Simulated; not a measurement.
## ZrTiN: computed properties

Theory: DFT PBE, scalar-relativistic, plane waves, PAW.

Settings: cutoff 420 eV, Γ-centred mesh 12×12×6 on the computed 6-atom cell, Gaussian smearing of 0.10 eV; no spin polarisation.

The structure is relaxed at this level of theory with its symmetry kept, and needn't be the ground state of this composition.

Space group P4/nmm (No. 129), tetragonal, a = 3.252 Å, c = 8.053 Å. Around Zr lie 5 N at 2.27–2.30 Å, 4 Ti at 3.14 Å and 8 Zr at 3.17–3.25 Å; Ti has 1 N at 2.06 Å, 4 Ti at 2.79 Å, 4 Zr at 3.14 Å and 4 Ti at 3.25 Å; N is surrounded by 1 Ti at 2.06 Å and 5 Zr at 2.27–2.30 Å.

- Volume per atom: 14.20 Å³
- Formation energy from the elements' standard states (uncorrected): -1.211 eV/atom
- Kohn–Sham band gap: none (metal)
- Density of states at the Fermi level: 3.0 states/eV per cell
- Orbital (Löwdin) character within 0.5 eV of the Fermi level: Ti 3d 64 %, Zr 4d 26 %
- Bulk modulus: 177 GPa
- Its pressure derivative: 3.8
- Bader charge by site (e): Zr (2 in the cell) 1.63, Ti (2 in the cell) 0.27, N (2 in the cell) -1.90

The cell was found from a structure generator's guess, not taken from experiment. Löwdin shares on free-atom orbitals overweight diffuse shells.

Wall time of the runs with 6 atoms in the input, where recorded: PBE cell relaxation, 15 s; PBE single point, 33 s. They ran on 4 threads of Intel Xeon Platinum 8259CL (Skylake/Cascade Lake). The times give a sense of scale, and aren't a controlled comparison. The hosts were shared, so the times are rough. The program was a development build.
